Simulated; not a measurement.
This is a single-point calculation with a plane-wave code on ZrSnO₄ on the sites of tetragonal HfO2 (relaxed group P2_1/m) (it has left that coordination); the level of theory is r2SCAN. The cell was relaxed beforehand with r2SCAN.

Input file:
```yaml
crystal:
  lattice:
    - [5.4206471463, 0.0, -0.5451961224]
    - [0.0, 3.4801819684, 0.0]
    - [-0.7489728813, 0.0, 7.5010608938]
  atoms:
    - { symbol: Zr, position: [0.2628386889, 0.25, 0.0895430682] }
    - { symbol: Zr, position: [0.7371613111, 0.75, 0.9104569318] }
    - { symbol: O, position: [0.4339928867, 0.25, 0.8650116946] }
    - { symbol: O, position: [0.5660071133, 0.75, 0.1349883054] }
    - { symbol: O, position: [0.0776547029, 0.75, 0.1170294784] }
    - { symbol: O, position: [0.9223452971, 0.25, 0.8829705216] }
    - { symbol: Sn, position: [0.2676463381, 0.25, 0.5907683441] }
    - { symbol: Sn, position: [0.7323536619, 0.75, 0.4092316559] }
    - { symbol: O, position: [0.4289192756, 0.25, 0.3695849706] }
    - { symbol: O, position: [0.5710807244, 0.75, 0.6304150294] }
    - { symbol: O, position: [0.0832691721, 0.75, 0.6197046514] }
    - { symbol: O, position: [0.9167308279, 0.25, 0.3802953486] }
kpoints:
  mp_grid: { grid: [6, 8, 4] }
  band_path:
    path:
      - [0.0, 0.0, 0.0]
      - [0.0, 0.5, 0.0]
      - [0.0, 0.5, 0.5]
      - [0.0, 0.0, 0.5]
      - [-0.5, 0.0, 0.5]
      - [-0.5, 0.5, 0.5]
      - [-0.5, 0.5, 0.0]
      - [-0.5, 0.0, 0.0]
      - [0.0, 0.276042, -0.5]
    npoints: 1
hamiltonian:
  xc: r2scan
scf:
  occupations: { method: fixed }
  n_extra_bands: 7
output:
  forces: true
  stress: true
  eigenvalues: true
```

Wall time 11 s on 1 × NVIDIA H100 80GB HBM3 with 2 threads of AMD EPYC 7R13 Processor (Zen 3), on a shared host, load about 1.4 per core; peak host memory 1.4 GiB.

The output, standing remarks left out:
```
Functional definition: r2SCAN
Crystal: 12 atoms, lattice volume = 140.085 Å³
Basis set: ecut = 500 eV, 3569 PW (Γ)
Bands: 57, of which v1, the nominal top of the filled ones, is band 50 counted from 1 (49 counted from 0)
Symmetry: 4 space group operations
Space group: P21/m (ITA 11)
k-points: 70 of 192
NSCF: frozen V_eff on 9 k-points
Free energy (F): -25027.712414 eV
Fermi energy:    9.704442 eV
--- Forces (eV/Å), atoms counted from 1 ---
  atom   1  Zr    -0.00112      0.00000    -0.00003
  atom   2  Zr      0.00112      0.00000      0.00003
  atom   3  O       0.00018      0.00000      0.00040
  atom   4  O     -0.00018      0.00000    -0.00040
  atom   5  O       0.00030      0.00000      0.00033
  atom   6  O     -0.00030      0.00000    -0.00033
  atom   7  Sn      0.00004      0.00000      0.00013
  atom   8  Sn    -0.00004      0.00000    -0.00013
  atom   9  O     -0.00022      0.00000      0.00015
  atom  10  O       0.00022      0.00000    -0.00015
  atom  11  O     -0.00057      0.00000      0.00018
  atom  12  O       0.00057      0.00000    -0.00018
--- Stress (GPa, compression-positive) ---
        0.012408       0.000000      -0.000069
        0.000000       0.014966       0.000000
       -0.000070       0.000000       0.017120
  P = ⅓ Tr σ = 0.0148 GPa (0.148 kbar)
--- Band table (eV; the first three rows and the last of 70) ---
  k-point 0: bands = […, 8.8488, 9.0407, 9.2296, 9.3744, 9.6135, 9.6549, 13.0808, 14.2454, 14.8060, 15.4744, …]
  k-point 1: bands = […, 8.9207, 8.9941, 9.2290, 9.3136, 9.4534, 9.6543, 13.2715, 14.4170, 14.8783, 15.4050, …]
  k-point 2: bands = […, 8.9232, 8.9741, 8.9804, 9.2577, 9.4225, 9.6313, 13.4709, 14.7458, 14.9564, 15.1191, …]
  k-point 69: bands = […, 8.9344, 8.9344, 9.0282, 9.0282, 9.5233, 9.5233, 15.0815, 15.0815, 15.4542, 15.4542, …]
```

The rows of the band table are 0: (0, 0, 0) = Γ, 1: (0, 0, 1/4), 2: (0, 0, -1/2) = B, 69: (-1/2, -1/2, -1/2) = E.

Levels at the listed points, from bands.tsv (eV from the Fermi energy, bands near the gap, counted from 0):
```tsv
# k_distance	band_45	band_46	band_47	band_48	band_49	band_50	band_51	band_52	band_53
# fermi_ev = 9.704442
# [0, 0, 0] at k_distance = 0.000000
# [0, 0.5, 0] at k_distance = 0.902709
# [0, 0.5, 0.5] at k_distance = 1.327912
# [0, 0, 0.5] at k_distance = 2.230622
# [-0.5, 0, 0.5] at k_distance = 2.818972
# [-0.5, 0.5, 0.5] at k_distance = 3.721682
# [-0.5, 0.5, 0] at k_distance = 4.146885
# [-0.5, 0, 0] at k_distance = 5.049594
# [0, 0.276042, -0.5] at k_distance = 5.871813
# levels_relative_to = fermi_ev
0.000	-0.664	-0.475	-0.330	-0.091	-0.050	3.376	4.541	5.102	5.770
0.903	-0.668	-0.279	-0.279	-0.127	-0.127	5.408	5.408	5.859	5.859
1.328	-0.535	-0.423	-0.423	-0.100	-0.100	4.943	4.943	5.859	5.859
2.231	-0.730	-0.724	-0.447	-0.282	-0.073	3.766	5.041	5.252	5.415
2.819	-1.016	-0.824	-0.476	-0.203	-0.114	4.526	4.708	5.664	5.713
3.722	-0.770	-0.676	-0.676	-0.181	-0.181	5.377	5.377	5.750	5.750
4.147	-1.119	-0.621	-0.621	-0.249	-0.249	5.515	5.515	5.665	5.665
5.050	-0.743	-0.607	-0.583	-0.318	-0.142	4.730	5.141	5.643	5.737
5.872	-0.498	-0.307	-0.302	-0.074	0.002	4.508	5.222	5.655	5.759
```
In order the rows are Γ, Z, D, B, A, E, C₂, Y₂, D–B (0.45).

With r2SCAN the valence top lies at D–B (0.45 of the way from D) and the conduction bottom at Γ, 3.37 eV higher; the smallest vertical gap, at Γ, is 3.43 eV. The mean stress is close to zero (0.01 GPa).

Simulation only: spin-unpolarised, and no claim that this is the phase found in nature.

The runs are scalar-relativistic, without spin-orbit coupling.
